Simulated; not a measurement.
A crystal relaxed with r2SCAN has space group R-3m:H (No. 166) and a = 3.772 Å, c = 17.176 Å.

```json
{"atom": "F", "site": "3a", "x": "0.0000", "y": "0.0000", "z": "0.0000"}
{"atom": "Xx", "site": "3b", "x": "0.6667", "y": "0.3333", "z": "0.8333"}
{"atom": "Li", "site": "6c", "x": "0.3333", "y": "0.6667", "z": "0.9387"}
```

The r2SCAN gap is direct at Γ: 2.59 eV. With HSE06 the gap is 3.02 eV and direct, at Γ. Meshes: r2SCAN 8×8×8, HSE06 6×6×6. r2SCAN's ε∞ is 3.4 along x and y, 2.9 along z.

Task: Which element is Xx?
A. H
B. Cl
C. Br
D. I

Result: D. Xx is I: an ordered 4-atom cell of Li₂IF on the rocksalt lattice (R-3m). F has 6 Li at 2.42 Å; I has 6 Li at 2.83 Å; Li has 3 F at 2.42 Å and 3 I at 2.83 Å.

Simulation only: spin-unpolarised, and no claim that this is the phase found in nature.

Spin-orbit coupling is left out, which matters wherever the heavy atoms make up the band edges.

Run times: 7 timed runs behind this (inputs of 4 atoms) needed 5.8 s to 5.5 min of wall time each (median 47 s), on 2 threads (processor not recorded). Of these: r2SCAN single point, 9.8 s; HSE06 single point, 5.5 min. This isn't a like-for-like benchmark. The program was a development build.
